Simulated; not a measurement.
## Kick test of a cell of Zr₃TiGe₈

It was reached by relaxing an invented guess, and it needn't be the stable form of this composition.

Computed with DFT PBE, scalar-relativistic, plane waves, PAW. Plane waves to 420 eV, a k mesh through Γ of 8×8×4 on the computed 12-atom cell and Gaussian smearing (0.10 eV); no spin polarisation.

The cell below (12 atoms, space group C222 (No. 21)) is relaxed within its symmetry.

```
CELL_PARAMETERS angstrom
2.61808 -4.47453 0.00000
2.61808 4.47453 0.00000
0.00000 0.00000 9.13440
ATOMIC_POSITIONS crystal
Zr 0.00000 0.50000 0.74904
Zr 0.50000 0.00000 0.25096
Zr 0.50000 0.50000 0.00000
Ti 0.00000 0.00000 0.50000
Ge 0.83883 0.66796 0.25531
Ge 0.33204 0.16117 0.74469
Ge 0.16117 0.33204 0.25531
Ge 0.66796 0.83883 0.74469
Ge 0.66397 0.33603 0.50000
Ge 0.16261 0.83739 0.00000
Ge 0.33603 0.66397 0.50000
Ge 0.83739 0.16261 0.00000
```

For the test it was strained at random (σ = 1.5 % a component), the atoms were moved at random (σ = 0.15 Å), and all was relaxed again on a coarse 6×6×4 mesh (in the run’s order of axes) with 0.20 eV smearing, with no symmetry imposed.

**Question.** What happens?

**Answer.** It returns, within 1 meV/atom of the unmoved cell on that mesh and with the same symmetry when read at 0.1 Å. No instability shows in this cell; modes of other wave vectors, which need another repeat, aren't tested.

Wall times with 12 atoms in the input, where recorded: PBE single point, 6.9 s; PBE cell relaxation (2 runs), 95 s to 2 min each. They ran on 4 threads of AMD EPYC 9R45 (Zen 5). The times give a sense of scale, and aren't a controlled comparison. The hosts were shared with other jobs. The program was a development build.
